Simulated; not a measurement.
# AlIn3N4: the band gap up the ladder of functionals

An exercise on one series of results from a longer session: the logs are not shown, and one member is left open.

Code: an electronic-structure code. PAW datasets, plane waves. The calculation is spin-unpolarised, and the structure need not be a phase that has been made.

### The cell

The cell was relaxed beforehand with r2SCAN.

Space group Amm2 (No. 38), orthorhombic; conventional cell a = 3.412 Å, b = 6.858 Å, c = 9.705 Å, 14.19 Å³ an atom. Near Al stand 4 N at 1.92–2.00 Å; near In stand 4 N at 2.11–2.21 Å; near In stand 4 N at 2.10–2.16 Å; near N stand 2 Al at 2.00 Å and 2 In at 2.21 Å; near N stand 1 Al at 1.92 Å and 3 In at 2.16 Å.

Structure file:

```cif
data_structure
_symmetry_space_group_name_H-M 'P 1'
_symmetry_Int_Tables_number 1
_cell_length_a 3.4123
_cell_length_b 5.9418
_cell_length_c 5.9418
_cell_angle_alpha 70.495
_cell_angle_beta 90.000
_cell_angle_gamma 90.000
_cell_volume 113.56
loop_
_atom_site_label
_atom_site_type_symbol
_atom_site_fract_x
_atom_site_fract_y
_atom_site_fract_z
_atom_site_occupancy
Al1 Al 0.00000 0.99875 0.99875 1
In1 In 0.50000 0.00110 0.49946 1
In2 In 0.50000 0.49946 0.00110 1
In3 In 0.00000 0.49831 0.49831 1
N1 N 0.50000 0.10589 0.10589 1
N2 N 0.00000 0.11465 0.65675 1
N3 N 0.00000 0.65675 0.11465 1
N4 N 0.50000 0.62509 0.62509 1
```

The first run:

File input.yaml:

```yaml
crystal:
  lattice:
    - [3.4122543964, 0.0, 0.0]
    - [0.0, 3.4290774773, 4.8525101666]
    - [0.0, -3.4290774773, 4.8525101666]
  atoms:
    - { symbol: Al, position: [0.0, -0.0012485921, -0.0012485921] }
    - { symbol: In, position: [0.5, 0.0010990655, 0.49945622] }
    - { symbol: In, position: [0.5, 0.49945622, 0.0010990655] }
    - { symbol: In, position: [0.0, 0.4983119665, 0.4983119665] }
    - { symbol: "N", position: [0.5, 0.105885046, 0.105885046] }
    - { symbol: "N", position: [0.0, 0.1146530412, 0.656751814] }
    - { symbol: "N", position: [0.0, 0.656751814, 0.1146530412] }
    - { symbol: "N", position: [0.5, 0.6250914389, 0.6250914389] }
kpoints:
  mp_grid: { grid: [8, 6, 6] }
  band_path:
    path:
      - [[0.0, 0.0, 0.0], [0.0, 0.5, 0.5], [0.0, 0.6251577186561, 0.3748422813439]]
      - [[0.0, 0.3748422813439, -0.3748422813439], [0.0, 0.0, 0.0], [0.5, 0.0, 0.0], [0.5, 0.3748422813439, -0.3748422813439]]
      - [[0.5, 0.6251577186561, 0.3748422813439], [0.5, 0.5, 0.5], [0.0, 0.5, 0.5]]
      - [[0.0, 0.0, 0.0], [0.0, 0.5, 1.823706685927e-17], [0.5, 0.5, 1.823706685927e-17], [0.5, 0.0, 0.0], [0.5, 0.5, 0.5]]
    npoints: 10
hamiltonian:
  xc: pbe
scf:
  occupations: { method: fermi_dirac, width: 0.02 }
  n_extra_bands: 6
output:
  forces: true
  stress: true
  eigenvalues: true
  write_density: true
  write_potential: true
  elf: true
  volumetric_format: npy
```

The run is started by

```sh
$ dft run input.yaml --threads 4 --pin off --max-ram 6451MiB --backend cpu --events-out ev --progress --plain --runs-dir out
```

Among the steps run: Band structure with PBE; Single point with r2SCAN; Single point with HSE06; Single point with PBE+SOC; PBE0 at the same geometry.

One of the session's tables, all rows but one given; the rest of the session is left out.

| level | gap (eV) |
| --- | --- |
| PBE | 0.21 |
| r2SCAN | 0.53 |
| HSE06 | 1.21 |
| PBE+SOC | ? |
| PBE0 | 1.86 |

Q: Estimate the row for PBE+SOC from the others.

**Answer.** gap (eV): 0.22. In the column «gap (eV)» it lies between PBE (0.21) and r2SCAN (0.53).

Meshes: PBE 8×6×6, r2SCAN 8×6×6, HSE06 4×4×4, PBE+SOC 8×6×6, PBE0 4×4×4

What this shows: The gap runs from 0.21 eV (PBE) to 1.86 eV (PBE0). PBE reaches 18 % of the HSE06 value, and r2SCAN 44 %. PBE0 lies 0.66 eV above HSE06, which differs from it by screening the long-range exchange.

Caveats from the session: Warnings in the runs' records: stress scf threshold loose, stress exchange threshold loose.

Run times: 5 timed runs behind this (inputs of 8 atoms) took 15 s to 2.1 min of wall time each (median 65 s), on 4 threads of Arm Neoverse V1. For example: PBE band structure, 15 s; r2SCAN single point, 30 s; PBE0 single point, 2 min; HSE06 single point, 2.1 min. The times give a sense of scale, and aren't a controlled comparison. The hosts were shared with other jobs. The program was a development build.
